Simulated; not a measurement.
A relaxed cell of Ti2C is given with its symmetry left out. The cell was found from a structure generator's guess, not taken from experiment.

Level of theory: DFT PBE, scalar-relativistic, plane waves, PAW. Cutoff 420 eV, Γ-centred mesh, Gaussian smearing, no spin polarisation.

```xyz
6
Lattice="3.0765 0.0000 0.0000 0.0000 4.2748 0.0000 0.0000 0.0000 6.0594" Properties=species:S:1:pos:R:3 pbc="T T T"
Ti    0.0000    2.1374    3.8304
Ti    0.0000    2.1374    0.6510
Ti    1.5382    0.0000    2.2291
Ti    1.5382    0.0000    5.4084
C     1.5382    2.1374    5.2276
C     0.0000    0.0000    0.8319
```

Energies over the elements count from the elements' standard structures at the same level, with no fitted energy shifts.

(1) What space group does it have?

(2) What is its formation energy per atom?

(3) Is it a metal?

Results:

(1) Pmmn (No. 59). Conventional cell: a = 3.076 Å, b = 4.275 Å, c = 6.059 Å. Ti on its first site is surrounded by 2 C at 2.08 Å, 1 Ti at 2.88 Å and 11 Ti at 3.07–3.18 Å; Ti on its second site has 4 C at 2.14–2.15 Å and 12 Ti at 2.88–3.18 Å; around C lie 6 Ti at 2.08–2.15 Å.

(2) −0.62 eV/atom. Whether it is stable depends on the other phases of the system, which aren't compared here.

(3) Yes, bands cross the Fermi level on the 12×10×6 mesh.

The last run used a 12×10×6 mesh (in the run's order of axes) for its 6-atom cell and Gaussian smearing of 0.10 eV. The reference form of C is held partly by dispersion forces, which this level lacks. Symmetry constrained the relaxation, so the result can be a saddle point.

Wall time of the runs with 6 atoms in the input, where recorded: PBE single point (2 runs), 1.4 to 6.2 s each; PBE cell relaxation, 13 s. They ran on 4 threads of Arm Neoverse V2. Launch command: `dft run input.yaml --threads 4 --pin off --max-ram 8192MiB --backend cpu --events-out ev --progress --plain --runs-dir out`. Each time covers all that its run computed. The hosts were shared with other jobs. The program was a development build.
